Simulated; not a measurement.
Equation of state of tantalum, fcc

These are results of DFT, PBEsol, plane waves (420 eV) with PAW, scalar-relativistic, not measurements. (PAW data from PBE, frozen cores regenerated.)

The cell is scaled uniformly from the relaxed one, with fractional coordinates and shape fixed. Energies are extrapolated to zero smearing, pressures are those at the given smearing. Magnetic state: spin not included.

```
V (Å³/atom)  E − E₀ (meV/atom)  P (GPa)
     16.026              201.0    32.76
     16.754               83.0    19.74
     17.483               19.2     8.98
     18.211                0.0     0.08
     18.940               17.7    -7.29
     19.668               66.0   -13.39
     20.397              139.5   -18.44
```

(1) Fit a third-order Birch-Murnaghan equation.

## Answers

(1) V₀ = 18.20 Å³/atom, B₀ = 203 GPa, B₀′ = 3.7.

Cost: 7 timed runs behind this (PBEsol equation of state) took 2.1 to 3 s of wall time each (median 2.5 s), on 2 threads (processor not recorded). The program was a development build.
